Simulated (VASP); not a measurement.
NbSiN3:

```
Nb Si N
1.0
     2.70335   -5.03978   -0.04074
     2.69680    5.03631    0.01605
    -0.91352    0.02957    5.17268
Nb Si N
2 2 6
Direct
  0.95181 0.60080 0.66626
  0.63001 0.96695 0.70643
  0.34023 0.04680 0.21010
  0.99249 0.30916 0.23408
  0.17242 0.13536 0.27241
  0.69755 0.23728 0.34261
  0.25856 0.71072 0.36072
  0.72387 0.69629 0.72446
  0.92923 0.33338 0.92263
  0.33669 0.92467 0.89467
```

The cell was built by a generator and needn't be a form met in nature.

| Item | Value |
| --- | --- |
| Program | VASP 6.6.1 |
| Task | relaxation of cell and atoms |
| Functional | PBE |
| Potentials or basis | VASP PAW PBE potentials, release 64 (Nb_sv, Si, N) |
| Cutoff | 520 eV |
| k mesh | 4 × 4 × 4 |
| Occupations | gaussian, width 0.05 eV |
| Spin | no spin polarisation |

At the start: pressure 10.3 GPa; volume 14.06 Å³/atom.

Where does the relaxation end?

Over 36 steps the energy falls by 440.5 meV/atom and the volume is 13.88 Å³/atom (-1.3 %); space group Cm (No. 8, to 0.05 Å).

The path:
```tsv
step	energy change (eV)	largest force (eV/Å)	pressure (GPa)	volume (Å³)
1	0.0000	23.0254	10.29	140.61
2	70.8039	293.8433	81.54	158.58
3	-1.3182	12.1321	0.77	144.21
4	-2.0885	8.5721	-0.32	143.33
5	-2.7313	5.3943	0.02	141.97
6	-2.7766	4.4921	0.79	141.49
7	-3.8171	3.3328	-3.33	143.62
8	-3.9680	2.5220	-3.47	143.03
9	-4.0849	4.4898	2.61	138.65
10	-4.2385	1.6582	-0.50	140.51
11	-4.2910	1.4974	1.12	138.74
12	-4.3242	0.7543	0.34	139.42
13	-4.3671	0.3122	-0.05	139.43
14	-4.3713	0.4781	-0.20	139.43
15	-4.3821	0.5641	0.35	139.18
16	-4.3835	0.4032	0.21	139.25
17	-4.3918	0.1806	-0.21	139.37
18	-4.3918	0.1809	-0.24	139.38
19	-4.3958	0.2210	-0.06	139.14
20	-4.3959	0.2634	-0.03	139.10
21	-4.3990	0.1234	0.20	138.91
22	-4.3992	0.1795	0.26	138.86
23	-4.4015	0.1100	-0.05	138.99
24	-4.4017	0.1453	-0.14	139.03
25	-4.4033	0.0707	-0.05	138.95
26	-4.4035	0.0800	-0.02	138.93
27	-4.4035	0.1342	0.03	138.88
28	-4.4036	0.0971	0.00	138.91
29	-4.4046	0.0632	0.03	138.85
30	-4.4047	0.0857	0.04	138.82
31	-4.4048	0.1626	-0.04	138.85
32	-4.4049	0.0471	0.00	138.84
33	-4.4049	0.0549	0.00	138.84
34	-4.4051	0.0313	-0.05	138.85
35	-4.4051	0.0340	-0.05	138.85
36	-4.4052	0.0293	0.02	138.80
```

Final structure:
```xyz
10
Lattice="2.6736 -5.0419 -0.0080 2.6729 5.0413 -0.0021 -0.8903 0.0034 5.1511" Properties=species:S:1:pos:R:3 pbc="T T T"
Nb    3.5914   -1.7729    3.4507
Nb    3.5909    1.7062    3.4548
Si    0.8036   -1.6258    1.1179
Si    0.8034    1.5529    1.1222
N     0.5453   -0.0365    1.4872
N     2.2290   -2.4353    1.9023
N     2.2291    2.3614    1.9048
N     3.0564   -0.0333    3.8245
N     2.5592   -2.9914    4.5810
N     2.5592    2.9295    4.5819
```

Run time: the PBE cell relaxation behind this (10 atoms in its input) needed 17 min on 2 MPI ranks of Intel Xeon 6975P-C (Granite Rapids). The command was `mpirun -np 2 vasp_std > vasp.out`. The host was shared with other jobs.
